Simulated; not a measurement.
Optical constants of SrZrS₃

All numbers below come from DFT PBEsol, scalar-relativistic, plane waves, PAW. Settings: 420 eV plane-wave cutoff, Γ-centred 8×8×8 mesh, Gaussian smearing of 0.01 eV. No spin polarisation.

Equilibrium structure at this level:
```
CELL_PARAMETERS angstrom
4.91480 0.00000 0.00000
0.00000 4.91480 0.00000
0.00000 0.00000 4.91480
ATOMIC_POSITIONS crystal
Sr 0.00000 0.00000 0.00000
Zr 0.50000 0.50000 0.50000
S 0.50000 0.50000 0.00000
S 0.50000 0.00000 0.50000
S 0.00000 0.50000 0.50000
```

The cell is the ideal cubic perovskite prototype; whether it is the stable structure of this composition wasn't checked.

Independent-particle response (no local fields, no excitons) on a 12×12×12 mesh, broadened by 0.1 eV. Light polarised along z. The bands above those solved add 0.17 to ε₁ at zero frequency; that share is added as a constant.

**Question.** Tabulate ε₁ and ε₂ against photon energy.

**Answer.**
```csv
E (eV),ε₁,ε₂
0.2,12.33,0.00
0.5,13.01,0.00
0.8,15.30,1.04
1.1,15.99,4.83
1.4,11.99,8.06
1.7,10.94,7.09
2.0,10.09,7.21
2.3,9.84,7.46
2.6,9.77,8.30
2.9,9.79,10.39
3.2,6.92,14.65
3.5,0.20,10.80
3.8,0.46,7.11
4.1,1.47,6.03
4.4,2.16,5.54
4.7,2.77,5.63
5.0,2.95,6.12
5.3,1.92,6.57
5.6,1.49,6.17
5.9,1.56,5.90
6.2,1.21,6.18
6.5,0.80,6.23
6.8,-0.12,5.15
7.1,0.19,4.70
7.4,1.03,6.46
```

**Question.** Where is the highest local maximum of ε₂ between 0.3 and 8 eV?

**Answer.** At 3.3 eV, where ε₂ = 15.3.

**Question.** How do the static value and the gaps compare?

**Answer.** ε₁(0) = 12.22; on the self-consistent k mesh the Kohn–Sham gap is 0.28 eV and the least direct gap 0.75 eV.

Cost: 1 run of about 2.3 core-minutes, on Intel Xeon Processor @ 2.50GHz (Skylake/Cascade Lake) (shared hosts).